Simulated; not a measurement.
Li$_{2}$NiCl$_{4}$: relaxed-ion elastic tensor

All numbers below come from an electronic-structure code, DFT PBE, scalar-relativistic, plane waves, PAW. Cutoff 420 eV, 6×6×8 k-points (Γ-centred), Gaussian smearing of 0.02 eV. Collinear spin, site moments 0.0, 0.0, 1.5, 0.1, 0.1, 0.1, 0.1 μB.

The cell, relaxed at this level:
```xyz
7
Lattice="3.6617 -5.1347 0.0000 3.6617 5.1347 0.0000 0.0000 0.0000 3.5629" Properties=species:S:1:pos:R:3 pbc="T T T"
Li    1.8309   -2.5674    1.7814
Li    1.8309    2.5674    1.7814
Ni    0.0000    0.0000    0.0000
Cl    1.6400    0.0000    1.7814
Cl    5.6834    0.0000    1.7814
Cl    3.6617   -2.7178    0.0000
Cl    3.6617    2.7178    0.0000
```

The structure comes from a generated guess, relaxed at this level; another structure or a mixture of phases may lie lower.

Task: Give the relaxed-ion elastic constants (GPa, Voigt order xx yy zz yz xz xy, on the Cartesian axes of the cell above).

Result:
C11 = 40.1, C12 = 16.5, C13 = 9.9, C22 = 42.2, C23 = 15.5, C33 = 72.8, C44 = 15.9, C55 = 11.1, C66 = 15.8 GPa; the others vanish.

Task: Is the crystal stable against homogeneous strain?

Result: Yes: the least eigenvalue of the tensor is 11.1 GPa.

Task: And the moduli of a polycrystal (Hill averages)?

Result: B = 26 GPa, G = 15 GPa, E = 39 GPa, ν = 0.25.

The PBE elastic-constant run behind this (7 atoms in its input) took 16 min of wall time on one thread of Intel Xeon 6975P-C (Granite Rapids), with a peak memory of 1.1 GiB. The command was `dft run input.yaml --threads 1 --pin off --max-ram 2560MiB --backend cpu --events-out ev --progress --plain --runs-dir out`. The host was shared, and the program was a development build.
